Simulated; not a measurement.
The elements of this relaxed trial crystal are hidden behind letters.

```
lattice vectors (Å)
   3.1254    0.0000    0.0000
  -1.5627    2.7067    0.0000
   0.0000    0.0000    8.0307
fractional positions
X 0.0000 0.0000 0.0000
Z 0.3333 0.6667 0.3566
Z 0.6667 0.3333 0.6434
Q 0.0000 0.0000 0.7536
Q 0.0000 0.0000 0.2464
```

Computed with DFT PBE, scalar-relativistic, plane waves, PAW. Settings of the last relaxation (5-atom cell): 420 eV, 12×12×4 k points, Gaussian smearing of 0.10 eV, no spin polarisation.

```
Space group                                : P-3m1 (No. 164)
Conventional cell                          : a = 3.125 Å, c = 8.031 Å
Volume per atom                            : 13.59 Å³
Density                                    : 5.83 g/cm³
Energy over the elements                   : +0.23 eV/atom
Gap on the 12×12×4 mesh of the 5-atom cell : 0 eV (a metal)
```

Energies are uncorrected and count from the elements' standard states at the same level.

Q: X is a d-block element of period 4, Z is a p-block element of period 4 and Q is a p-block element of period 2. Which elements are they?

A: X = Zn, Z = Ge, Q = N, so the formula is ZnGe2N2. Density times volume gives a mean mass of 5.83 × 13.59/1.6605 = 47.7 u per atom, and this set has 47.7 u. Zn is surrounded by 2 N at 1.98 Å; around Ge lie 3 N at 2.01 Å; around N lie 1 Zn at 1.98 Å and 3 Ge at 2.01 Å. Other sets within the hints have nearly the same mass, so mass alone doesn't settle it; this one was computed.

The zero gap may come from the functional, which often closes small gaps. A structure relaxed within its symmetry needn't be a true minimum. Another cell of the same search, in Cmc2_1, lies 30 meV/atom lower, so this cell isn't the stable form at this level.

Timing: 3 of the runs behind this (PBE cell relaxation; inputs of 5 to 10 atoms) took 9.6 s to 10 min of wall time each, on one thread of Intel Xeon at 2.7 GHz. Launch command: `dft run input.yaml --threads 1 --pin off --max-ram 2560MiB --backend cpu --events-out ev --progress --plain --runs-dir out`. The hosts were shared with other jobs. The program was a development build.
